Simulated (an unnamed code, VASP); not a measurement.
# One calculation of CuH3, two programs

```
CELL_PARAMETERS angstrom
0.00000 3.32476 3.32476
3.32476 0.00000 3.32476
3.32476 3.32476 0.00000
ATOMIC_POSITIONS crystal
Cu 0.25000 0.25000 0.25000
Cu 0.75000 0.75000 0.75000
H 0.78910 0.21090 0.21090
H 0.21090 0.78910 0.78910
H 0.21090 0.78910 0.21090
H 0.78910 0.21090 0.78910
H 0.21090 0.21090 0.78910
H 0.78910 0.78910 0.21090
```

Alike in both runs: task single point; functional PBE; k mesh 4 × 4 × 4; occupations gaussian, width 0.1 eV; no spin polarisation.

|  | VASP | unnamed code |
| --- | --- | --- |
| version | VASP 6.6.1 | unnamed code |
| potentials or method | VASP PAW PBE potentials, release 64 (Cu, H) | scalar-relativistic, plane waves, PAW |
| plane-wave cutoff (eV) | 520 | 420 |
| valence electrons in the cell | 28 | 44 |

```csv
,VASP,unnamed code,unnamed code less VASP
gap on the k mesh at the Fermi level (eV),none,none,-
pressure (GPa),-22.0,-22.0,-0.01
rms of the force components (eV/Å),0.162,0.158,-0.0043
```

Atom by atom the forces differ by 0.004 eV/Å (rms over components). A gap of «none» marks a metal or a gap that the smearing closes. The functional is the same, so the differences come from potentials, cutoffs and numerics. The two sets of potentials don't hold the same shells in valence.

Caveats: the k mesh is coarse (spacing up to 0.41 Å⁻¹), so the values aren't converged; so large a pressure means that the cell lies far from this level's equilibrium, or that cutoff or potentials fall short (VASP).

Cost of the runs:

- unnamed code: 0.7 s of wall time on 1 thread of an Intel Xeon 6975P-C (Granite Rapids), started by `dft run input.yaml --threads 1 --pin off --max-ram 2048MiB --backend cpu --events-out ev --progress --plain --runs-dir out`.

Each run was timed once on a host shared with other jobs, which can slow it. A run may also have computed things that aren't shown. The unnamed code was a development build.
